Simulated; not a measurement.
**Two self-consistent states of CoN, rocksalt type**

Aim: solve CoN, rocksalt type (a borrowed structure type, volume estimated) from each of its saved states, at one geometry and mesh, and see which is lowest and how they differ.

Method: DFT, PBE, with U_eff = 4.75 eV on atom 1 d, plane waves, PAW.

## (1) The system as given

It takes space group Fm-3m (No. 225, cubic). The conventional cell has a = 4.040 Å, b = 4.040 Å, c = 4.040 Å, α = 90.00°, β = 90.00°, γ = 90.00°. Co (site symmetry m-3m) is surrounded by 6 N at 2.02 Å. N (site symmetry m-3m) has 6 Co at 2.02 Å as nearest neighbours.

As a file:

```cif
data_structure
_symmetry_space_group_name_H-M 'P 1'
_symmetry_Int_Tables_number 1
_cell_length_a 2.8564
_cell_length_b 2.8564
_cell_length_c 2.8564
_cell_angle_alpha 60.000
_cell_angle_beta 60.000
_cell_angle_gamma 60.000
_cell_volume 16.48
loop_
_atom_site_label
_atom_site_type_symbol
_atom_site_fract_x
_atom_site_fract_y
_atom_site_fract_z
_atom_site_occupancy
Co1 Co 0.00000 0.00000 0.00000 1
N1 N 0.50000 0.50000 0.50000 1
```

The states: A, Co1 up (collinear spin); B, no atom with a moment over 0.3 μB (collinear spin). Each run reads its own saved solution as saved_state.

## (2) State A: the run

input.yaml reads:

```yaml
crystal:
  lattice:
    - [0.0, 2.01979432, 2.01979432]
    - [2.01979432, 0.0, 2.01979432]
    - [2.01979432, 2.01979432, 0.0]
  symmetry: { detect: false, time_reversal: true }
  atoms:
    - { symbol: Co, position: [0.0, 0.0, 0.0], spin: 4.0 }
    - { symbol: "N", position: [0.5, 0.5, 0.5] }
kpoints:
  mp_grid: { grid: [10, 10, 10], shift: [0, 0, 0] }
  band_path:
    path:
      - [0.0, 0.0, 0.0]
      - [0.5, 0.0, 0.5]
      - [0.625, 0.25, 0.625]
      - [0.375, 0.375, 0.75]
      - [0.0, 0.0, 0.0]
      - [0.5, 0.5, 0.5]
      - [0.5, 0.25, 0.75]
      - [0.5, 0.0, 0.5]
    npoints: 8
magnetization:
  spin_polarized: true
scf:
  occupations: { method: gaussian, width: 0.0183 }
  lower_state_search: "off"
  max_iter: 200
hamiltonian:
  pseudopotentials: { kind: paw }
  xc: pbe
  hubbard:
    projectors: all-electron-ortho-atomic
    sites: [{ l: d, u_eff: 4.75, site: 0 }]
basis:
  ecutwfc: 420
  fft_grid_basis: typed
output:
  forces: true
  stress: true
  eigenvalues: true
  bader: true
  populations: true
  elf: true
  write_potential: true
  volumetric_format: npy
  dos:
    e_range: [-12, 8]
    de: 0.05
    projected: { site_lists: { Co: [Co], "N": ["N"] } }
checkpoint:
  read: saved_state
```

Log:

```text
Warning: checkpoint.read: basis.xc_grid differs: saved 1, current 2 (points along each axis for each point of the dense box; where the key is left out runs that use forces, runs that use the stress, dielectric runs by a finite field, finite-displacement phonons, runs of phonons.displacement_patterns under a GGA or a meta-GGA, phonons by method: dfpt, dielectric runs by the response, runs on support functions, runs on PAW files under a meta-GGA or a hybrid on one, runs at kind: all_electron or under a hybrid on a GGA, runs under a text's formulas of a gradient, and runs on PAW files that evaluate rPW86 or Becke's exchange or LYP's correlation can take a finer level, which can go by the root key accuracy; a number is taken as typed: the saved number, typed, holds this deck to the state's level, where the deck is accepted there); the SCF iterates at this deck's level from the saved density; a trajectory continued from that state goes on on another energy surface; basis.xc_grid: 1, typed and accepted, keeps it on the saved one
Warning: RAYON_NUM_THREADS=1 ignored (pool sized by the plan → 1); use --threads N
Co: projections on atomic orbitals take those of the free atom [Ne] 3s2 3p6 3d7 4s2, of charge +0.00 (hamiltonian.pseudopotentials.projection_atoms); the dataset's partial waves leave at most 1.4e-6 of an orbital's norm unspanned inside its sphere
N: projections on atomic orbitals take those of the free atom [He] 2s2 2p3, of charge +0.00 (hamiltonian.pseudopotentials.projection_atoms); the dataset's partial waves leave at most 9.3e-9 of an orbital's norm unspanned inside its sphere
Engine: dft, x86_64-unknown-linux-gnu
Pseudopotentials: kind: paw
Pseudopotential: Co, paw, valence charge 17, recommended cutoff 420 eV (normal), Co.paw
Pseudopotential: N, paw, valence charge 5, recommended cutoff 420 eV (normal), N.paw
Functional definition: PBE
  parameter kappa = 0.804
  parameter beta = 0.06672455060314922
  exchange = pbe_x(kappa = kappa, mu = beta*pi^2/3)
  correlation = pbe_c(beta = beta)
Crystal: 2 atoms, lattice volume = 16.480 Å³
Basis set: ecut = 420 eV, 331 PW (Γ), exchange–correlation on 40×40×40 points (8 copies of the dense FFT grid, shifted against one another)
Bands: 17, of which v1, the nominal top of the filled ones, is band 11 counted from 1 (10 counted from 0)
Symmetry: 1 space group operations
k-points: 504 of 1000 (time reversal used)
Non-local potential: Co, projectors of the file, l = 0: 3, l = 1: 2, l = 2: 3, l = 3: 1
Non-local potential: N, projectors of the file, l = 0: 2, l = 1: 2, l = 2: 1
PAW form: soft (Blöchl's): semilocal exchange-correlation on the pseudo side does not see the compensation charge
PAW one-centre angular grid: Co, 590 points (default); XC on 64 Gauss nodes
PAW one-centre angular grid: N, 110 points (default); XC on 64 Gauss nodes
Initial density: read from a saved state, or passed on in memory by an earlier SCF of this step, an earlier step, the calling program or the single point that the run made first
Starting moments: Σ|m| = 4 μB on 1 of 2 sites; this step starts from the density that it was given
Initial wavefunctions: pseudopotential atomic-orbital guess
Functional: x = pbe(κ = 0.804, μ = 0.2195149727645171), c = pbe(β = 0.06672455060314922)
iter 1 solved again at ethr=9.23e-5 eV; its pass at ethr=3.10e-3 eV (dr2=2.03e-2 eV) is discarded
SCF iter   1: F=—  HF=-5506.140251 eV  |F-HF|=—  |Δ(HF+E_count)|=         —  Δρ=3.74e-2 (↑1.23e-2 ↓3.74e-2)  dr2=2.03e-2  dr2_m=4.89e-2  M=2.000 μB ∫|m|=2.425 μB  β_m=0.30  ethr=9.23e-5  ⟨swp⟩=1.1  Hψ=99103  notcnv=0
preconditioner: auto → none  [insulator: Δε(μ)=0.048 eV  Ē_g=15.851 eV  σ=0.018 eV  W_gap=0.62  n_scr=8 (ndim 8)  ℏωp=34.2 eV  f_vac=0.000  D(μ)=0.79/eV (n_scr^D=8)  ε∞_Penn≈5.7]
SCF iter   2: F=—  HF=-5506.269972 eV  |F-HF|=—  |Δ(HF+E_count)|=   1.30e-1  Δρ=2.62e-2 (↑8.20e-3 ↓2.62e-2)  dr2=9.31e-3  dr2_m=2.41e-2  M=2.000 μB ∫|m|=2.419 μB  β_m=0.30  ethr=9.22e-5  ⟨swp⟩=2.1  Hψ=25751  notcnv=0
SCF iter   3: F=—  HF=-5506.370273 eV  |F-HF|=—  |Δ(HF+E_count)|=   1.00e-1  Δρ=1.51e-2 (↑5.79e-3 ↓1.51e-2)  dr2=3.26e-3  dr2_m=1.22e-2  M=2.000 μB ∫|m|=2.418 μB  β_m=0.30  ethr=4.23e-5  ⟨swp⟩=2.6  Hψ=29868  notcnv=0
SCF iter   4: F=—  HF=-5506.418940 eV  |F-HF|=—  |Δ(HF+E_count)|=   4.87e-2  Δρ=7.03e-3 (↑5.97e-3 ↓7.03e-3)  dr2=1.01e-4  dr2_m=6.34e-3  M=2.000 μB ∫|m|=2.412 μB  β_m=0.30  ethr=1.48e-5  ⟨swp⟩=2.4  Hψ=30038  notcnv=0
SCF iter   5: F=—  HF=-5506.436980 eV  |F-HF|=—  |Δ(HF+E_count)|=   1.80e-2  Δρ=4.60e-3 (↑4.58e-3 ↓4.60e-3)  dr2=9.93e-6  dr2_m=3.17e-3  M=2.000 μB ∫|m|=2.410 μB  β_m=0.30  ethr=4.61e-7  ⟨swp⟩=2.0  Hψ=33228  notcnv=0
SCF iter   6: F=—  HF=-5506.445947 eV  |F-HF|=—  |Δ(HF+E_count)|=   8.97e-3  Δρ=3.24e-3 (↑3.23e-3 ↓3.24e-3)  dr2=8.16e-7  dr2_m=1.58e-3  M=2.000 μB ∫|m|=2.409 μB  β_m=0.30  ethr=4.51e-8  ⟨swp⟩=2.0  Hψ=34272  notcnv=0
SCF iter   7: F=—  HF=-5506.450451 eV  |F-HF|=—  |Δ(HF+E_count)|=   4.50e-3  Δρ=2.29e-3 (↑2.29e-3 ↓2.29e-3)  dr2=1.44e-7  dr2_m=7.92e-4  M=2.000 μB ∫|m|=2.408 μB  β_m=0.30  ethr=3.71e-9  ⟨swp⟩=3.4  Hψ=39246  notcnv=0
SCF iter   8: F=—  HF=-5506.452714 eV  |F-HF|=—  |Δ(HF+E_count)|=   2.26e-3  Δρ=1.63e-3 (↑1.62e-3 ↓1.63e-3)  dr2=9.72e-8  dr2_m=3.99e-4  M=2.000 μB ∫|m|=2.407 μB  β_m=0.30  ethr=4.55e-10  ⟨swp⟩=11.0  Hψ=144250  notcnv=0
SCF iter   9: F=—  HF=-5506.453851 eV  |F-HF|=—  |Δ(HF+E_count)|=   1.14e-3  Δρ=1.16e-3 (↑1.16e-3 ↓1.15e-3)  dr2=4.81e-8  dr2_m=2.02e-4  M=2.000 μB ∫|m|=2.406 μB  β_m=0.30  ethr=4.42e-10  ⟨swp⟩=10.9  Hψ=131191  notcnv=0
SCF iter  10: F=—  HF=-5506.454423 eV  |F-HF|=—  |Δ(HF+E_count)|=   5.72e-4  Δρ=8.36e-4 (↑8.25e-4 ↓8.36e-4)  dr2=3.08e-7  dr2_m=1.04e-4  M=2.000 μB ∫|m|=2.405 μB  β_m=0.30  ethr=2.18e-10  ⟨swp⟩=10.7  Hψ=121869  notcnv=0
SCF iter  11: F=—  HF=-5506.454712 eV  |F-HF|=—  |Δ(HF+E_count)|=   2.88e-4  Δρ=6.11e-4 (↑5.91e-4 ↓6.11e-4)  dr2=5.76e-7  dr2_m=5.45e-5  M=2.000 μB ∫|m|=2.404 μB  β_m=0.30  ethr=2.18e-10  ⟨swp⟩=3.4  Hψ=33810  notcnv=0
SCF iter  12: F=—  HF=-5506.454857 eV  |F-HF|=—  |Δ(HF+E_count)|=   1.46e-4  Δρ=4.65e-4 (↑4.20e-4 ↓4.65e-4)  dr2=1.85e-6  dr2_m=2.92e-5  M=2.000 μB ∫|m|=2.404 μB  β_m=0.30  ethr=2.18e-10  ⟨swp⟩=2.2  Hψ=28904  notcnv=0
SCF iter  13: F=—  HF=-5506.454931 eV  |F-HF|=—  |Δ(HF+E_count)|=   7.36e-5  Δρ=3.42e-4 (↑3.09e-4 ↓3.42e-4)  dr2=7.42e-7  dr2_m=1.58e-5  M=2.000 μB ∫|m|=2.403 μB  β_m=0.30  ethr=2.18e-10  ⟨swp⟩=2.1  Hψ=28332  notcnv=0
SCF iter  14: F=—  HF=-5506.454968 eV  |F-HF|=—  |Δ(HF+E_count)|=   3.75e-5  Δρ=2.65e-4 (↑2.25e-4 ↓2.65e-4)  dr2=7.87e-7  dr2_m=8.91e-6  M=2.000 μB ∫|m|=2.403 μB  β_m=0.30  ethr=2.18e-10  ⟨swp⟩=2.0  Hψ=28230  notcnv=0
SCF iter  15: F=—  HF=-5506.454988 eV  |F-HF|=—  |Δ(HF+E_count)|=   1.91e-5  Δρ=1.99e-4 (↑1.71e-4 ↓1.99e-4)  dr2=2.87e-7  dr2_m=5.12e-6  M=2.000 μB ∫|m|=2.403 μB  β_m=0.30  ethr=2.18e-10  ⟨swp⟩=2.0  Hψ=28169  notcnv=0
Mixer restart at iter 15: flushing history
spin-set hold released at iteration 15 (site moments' squared step at or under half its running peak, from the soft ceiling on): the magnetisation degrees of freedom join the quasi-Newton model from the next iteration; the mixer history was flushed
SCF iter  16: F=—  HF=-5506.454997 eV  |F-HF|=—  |Δ(HF+E_count)|=   9.82e-6  Δρ=1.48e-4 (↑1.48e-4 ↓1.36e-4)  dr2=3.92e-8  dr2_m=3.01e-6  M=2.000 μB ∫|m|=2.402 μB  β_m=0.65  ethr=2.18e-10  ⟨swp⟩=5.1  Hψ=89767  notcnv=0
SCF iter  17: F=—  HF=-5506.455010 eV  |F-HF|=—  |Δ(HF+E_count)|=   1.31e-5  Δρ=2.18e-4 (↑1.19e-4 ↓2.18e-4)  dr2=1.32e-5  dr2_m=4.64e-7  M=2.000 μB ∫|m|=2.401 μB  β_m=0.22  ethr=1.78e-10  ⟨swp⟩=9.5  Hψ=113967  notcnv=0  recentre
SCF iter  18: F=—  HF=-5506.455006 eV  |F-HF|=—  |Δ(HF+E_count)|=   4.10e-6  Δρ=7.64e-5 (↑7.64e-5 ↓7.32e-5)  dr2=1.04e-8  dr2_m=8.34e-7  M=2.000 μB ∫|m|=2.402 μB  β_m=0.62  ethr=1.78e-10  ⟨swp⟩=5.6  Hψ=102245  notcnv=0
SCF iter  19: F=-5506.455009 eV  HF=-5506.455009 eV  |F-HF|=2.45e-8  |Δ(HF+E_count)|=   2.27e-6  Δρ=1.17e-5 (↑4.74e-6 ↓1.17e-5)  dr2=6.83e-9  dr2_m=6.61e-9  M=2.000 μB ∫|m|=2.401 μB  ethr=4.72e-11  ⟨swp⟩=8.7  Hψ=106624  notcnv=0
SCF 1 converged in 19 iterations: F = -5506.455009 eV  dr2 = 6.83e-9
NSCF: frozen V_eff on 57 k-points
SCF converged after 19 iterations
Magnetization: 2.0000 μB (12.0000 up, 10.0000 down)
Absolute magnetization: 2.4007 μB (∫|ρ↑−ρ↓|, with the PAW one-centre terms)
Spin contamination: 0.1860 ħ² per cell (⟨S²⟩ above its minimum at these occupations)
Per-site moments (μB) at R_I (Å): [(2.0587793860084056, 0.8331651569999999), (-0.175746655458243, 0.8331651569999999)]
Free energy (F): -5506.455009 eV
Harris-Foulkes:  -5506.455009 eV  (|F-HF|=2.45e-8)
Internal energy: -5506.454871 eV  (E = F + TS)
E sigma→0 (E₀):  -5506.454940 eV
Entropy (-TS):   -0.000138 eV (-0.069 meV/atom)
Fermi energy:    16.928100 eV
--- Per-component energies (eV) ---
  E_band       = -255.715879
  E_kinetic    = 579.706270
  E_local      = -3132.480095  (includes V_loc(G=0)·N_el)
  E_nonlocal   = 505.046633
  E_hartree    = 1295.824255
  E_xc         = -218.061791
  E_vxc        = -280.260655  (∫ρ·V_xc dr)
  E_hubbard    = 1.730461  (on-site DFT+U / exact-exchange correction)
  E_vhub       = -13.902061  (the Hubbard potential's part of the band-sum identity)
  E_paw        = -1642.133525  (= ΣΔE_a)
  E_vpaw       = -505.471650  (= ΣTr[D̂ρ^β])
  E_aug_tail   = 0.000181  (compensation charges beyond the density's cutoff)
  E_ewald      = -2896.087260
  E_smearing   = -0.000138  (= −TS)
  E_closure    = -0.000000  (closes the sum)
  Σ components = -5506.455009   (vs F -5506.455009, Δ=0.00e0)
--- Forces (eV/Å), atoms counted from 1 ---
  atom   1  Co     0.00000000    -0.00000000    -0.00000000
  atom   2  N     -0.00000000     0.00000000     0.00000000
  max |Σ_I F_I| component: 8.40e-11 eV/Å
--- Stress (GPa, compression-positive) ---
       31.431157      -0.081865      -0.082389
       -0.080520      31.414474      -0.074567
       -0.081122      -0.074674      31.415879
  P = ⅓ Tr σ = 31.4205 GPa (314.205 kbar)
--- Band table (eV; the first three rows and the last of 1008) ---
  k-point 0 ↑: bands = ["-80.0234", "-43.9032", "-42.9250", "-42.9209", "-0.4446", "10.3214", "11.6569", "11.6570", "11.8404", "11.8425", "16.4207", "16.4850", "16.4857", "23.6654", "34.3516", "35.9177", "36.3358"]
  k-point 1 ↑: bands = ["-80.0226", "-43.9048", "-42.9309", "-42.9226", "-0.2416", "10.3332", "11.4858", "11.5084", "11.6275", "11.8032", "15.9646", "16.7672", "16.8322", "24.2477", "32.8025", "35.7774", "36.1442"]
  k-point 2 ↑: bands = ["-80.0206", "-43.9090", "-42.9479", "-42.9253", "0.3402", "10.2070", "10.8595", "10.9230", "11.3720", "12.0363", "15.0613", "17.5392", "17.6163", "25.2902", "30.9758", "34.6734", "34.9875"]
  k-point 503 ↓: bands = ["-77.3694", "-40.9778", "-40.5610", "-40.5595", "2.3355", "9.0669", "12.6557", "12.6569", "14.1623", "14.1650", "19.5316", "21.8943", "21.8958", "24.5152", "31.6928", "31.7671", "31.7673"]
Occupation matrices written to <dir>
--- Löwdin populations: 2 sites ---
  site symbol       q [e]    m [muB]
     0     Co     15.8698     2.1670
     1      N      6.0271    -0.1751
  spilling = 0.004683 (of n_electrons = 22.000000)
--- Bader charges: 2 sites ---
  site symbol  charge [e]  shift [e]    m [muB]
     0     Co      1.2430     0.0009     2.1776
     1      N     -1.2430     0.0009    -0.1776
  estimated error of the sums over rays = 4.3e-4 e
```

Run time: 99 s. Hardware: 1 thread of an x86-64 CPU, shared host; peak memory 0.64 GiB.

## (3) State A: levels and charges

States per cell by energy window, from dos.tsv and pdos.tsv (tetrahedra; eV from the Fermi level):

| from | to | total | up | down | Co d | N p |
| --- | --- | --- | --- | --- | --- | --- |
| -8.0 | -7.0 | 1.17 | 0.91 | 0.26 | 0.67 | 0.42 |
| -7.0 | -6.0 | 2.07 | 1.49 | 0.58 | 1.26 | 0.73 |
| -6.0 | -5.0 | 1.46 | 0.78 | 0.68 | 1.04 | 0.38 |
| -5.0 | -4.0 | 2.04 | 1.28 | 0.75 | 1.63 | 0.37 |
| -4.0 | -3.0 | 1.07 | 0.35 | 0.72 | 0.59 | 0.44 |
| -3.0 | -2.0 | 1.67 | 0.72 | 0.94 | 0.94 | 0.62 |
| -2.0 | -1.0 | 1.46 | 0.57 | 0.89 | 0.71 | 0.65 |
| -1.0 | 0.0 | 0.70 | 0.57 | 0.13 | 0.18 | 0.47 |
| 0.0 | 1.0 | 0.50 | 0.49 | 0.01 | 0.13 | 0.34 |
| 1.0 | 2.0 | 1.27 | 0.45 | 0.81 | 0.85 | 0.38 |
| 2.0 | 3.0 | 1.16 | 0.07 | 1.09 | 0.90 | 0.19 |
| 3.0 | 4.0 | 0.70 | 0.00 | 0.70 | 0.47 | 0.18 |
| 4.0 | 5.0 | 0.39 | 0.00 | 0.39 | 0.23 | 0.15 |

Gathered by element (positive charge: electrons given up): Löwdin charges also hold the electrons that the projection spills.

| element | atoms | Bader charge (e) | Bader volume (Å³) | Löwdin charge (e) | Bader moment, size (μB) |
| --- | --- | --- | --- | --- | --- |
| Co | 1 | +1.24 | 7.5 | +1.13 | 2.18 |
| N | 1 | -1.24 | 9.0 | -1.03 | 0.18 |

The Löwdin projection spills 0.5 % of the electrons and depends on the orbitals chosen; where it disagrees with Bader's partition, neither is an observable.

Eigenvalues of the corrected shells' occupation matrices:

| atom | shell | spin | eigenvalues |
| --- | --- | --- | --- |
| Co1 | d | up | 0.88 0.88 0.99 0.99 1.00 |
| Co1 | d | down | 0.09 0.26 0.26 0.99 0.99 |

The main site moments: Co1 up.

(Continued in part 2 of 2.)
